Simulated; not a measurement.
Relaxed sheet of PbO (a trial structure of the puckered type):

```yaml
crystal:
  lattice:
    - [3.61293, 0.00000, 0.00000]
    - [0.00000, 3.54127, 0.00000]
    - [0.00000, 0.00000, 30.00000]
  periodic: [true, true, false]
  atoms:
    - { symbol: Pb, position: [0.07217, 0.25000, 0.54614] }
    - { symbol: Pb, position: [0.57217, 0.75000, 0.45386] }
    - { symbol: O, position: [0.48783, 0.75000, 0.52797] }
    - { symbol: O, position: [0.98783, 0.25000, 0.47203] }
```

All numbers below come from DFT PBE+D3(BJ), scalar-relativistic, plane waves, PAW. Plane waves to 420 eV, a k mesh through Γ of 6×6×1 on the computed 4-atom cell and Gaussian smearing (0.02 eV); no spin polarisation. The sheet is isolated along c (Coulomb cut-off).

Atoms relax at each strain; stress is positive in compression. Unstrained: gap 2.59 eV, thickness 2.768 Å.

Question: How does it respond to strain along x (y held) of -2, +2, +5 %?

Answer:
| strain (%) | ΔE (meV/cell) | σxx (N/m) | σyy (N/m) | gap | thickness (Å) |
| --- | --- | --- | --- | --- | --- |
| -2 | 4.0 | 0.55 | 0.06 | 2.30 eV | 2.785 |
| +2 | 3.5 | -0.36 | 0.00 | 2.50 eV | 2.754 |
| +5 | 18.9 | -0.84 | -0.09 | 2.58 eV | 2.732 |

Spin-orbit coupling is left out, which matters for the bands of heavy elements.

Wall-clock times with 4 atoms in the input, where recorded: PBE+D3(BJ) cell relaxation, 31 s; PBE+D3(BJ) relaxation (3 runs), 76 s to 1.9 min each. They ran on one thread (processor not recorded). Launch command: `dft run input.yaml --threads 1 --pin off --max-ram 3072MiB --backend cpu --events-out ev --progress --plain --runs-dir out`. Each time covers all that its run computed. The program was a development build.
